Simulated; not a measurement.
Method: PBEsol, scalar-relativistic; collinear spin; PAW, 420 eV, Γ-centred 10×10×10 mesh, 0.05 eV Gaussian smearing; PAW files: the program's generated set soft_2.

A compound XC has these computed properties.

```
Space group                                           : Fm-3m (No. 225) at a tolerance of 0.01 Å
Conventional cell                                     : a = 5.036 Å, b = 5.036 Å, c = 5.036 Å, α = 90.00°, β = 90.00°, γ = 90.00°
Volume                                                : 15.97 Å³/atom
Band gap                                              : zero (metallic)
Density of states at the Fermi level                  : 0.88 states/(eV·atom)
Magnetic state                                        : non-magnetic (the starting moments died out)
Site spin moments                                     : none
f electrons (orthogonalised atomic orbitals)          : X 1.45
Formation energy from the elements (0 K, uncorrected) : -0.45 eV/atom
```

Sites: X on 4b, C on 4a.

Which element is X?
A. Bi
B. Ac
C. Ra
D. Pa

D. X is Pa, so the compound is PaC.

The cell came from substitution into a structure type; whether the compound takes it is for experiment to say.

For elements this heavy, spin–orbit coupling would shift levels and gaps; it isn't included here. The run wasn't fully tested for a lower electronic state. The starting moments died out; a magnetic state reached from other starts isn't excluded.

Cost: 5 of the runs behind this (inputs of 2 atoms) needed 7.8 to 9 s of wall time each (median 8.3 s), on 4 threads (processor not recorded). The program was a development build.
